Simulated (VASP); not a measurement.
CrTe2:

```
Cr Te
1.0
     0.00000    3.25960    3.25960
     3.25960    0.00000    3.25960
     3.25960    3.25960    0.00000
Cr Te
1 2
Direct
  0.00000 0.00000 0.00000
  0.25000 0.25000 0.25000
  0.75000 0.75000 0.75000
```

The cell comes from a database or a generator and needn't be the stable form of this composition.

Base run:

```yaml
Program: VASP 6.6.1
Functional: PBE
Potentials_or_basis: VASP PAW PBE potentials, release 64 (Cr_pv, Te)
Cutoff: 520 eV
k_mesh: 5 × 5 × 5
Occupations: gaussian, width 0.05 eV
Spin: collinear spin, random start
Starting_moments: "[-0.95, 0.0, 0.0] μB"
Hubbard_terms: Cr d U = 2 eV
```

Its results: band gap on the k mesh none (metal or under the smearing width); pressure 11.1 GPa; net moment -2.69 μB per cell; site moments Cr -3.20; Te +0.27 μB.

Task: The run is repeated on the same cell with these changes: hubbard terms from Cr d U = 2 eV to Cr d U = 3 eV; moments at the start from [-0.95, 0.0, 0.0] to [-1.12, 0.0, 0.0]. What comes out?

Result: Band gap on the k mesh none (metal or under the smearing width); pressure 13.1 GPa; net moment -2.93 μB per cell; site moments Cr -3.47; Te +0.28 μB.

Caveats: a cell with one magnetic atom can't hold antiferromagnetic order, which such compounds often take; the U is typed as a test and isn't derived for this compound.

Not every run made on this cell is shown here.

Timing: of two timed runs behind this (PBE+U single point; inputs of 3 atoms), the shorter took 28 s of wall time and the longer 35 s, on one MPI rank of AMD EPYC 9R45 (Zen 5). Launch command: `mpirun -np 1 vasp_std > vasp.out`. The hosts were shared with other jobs.
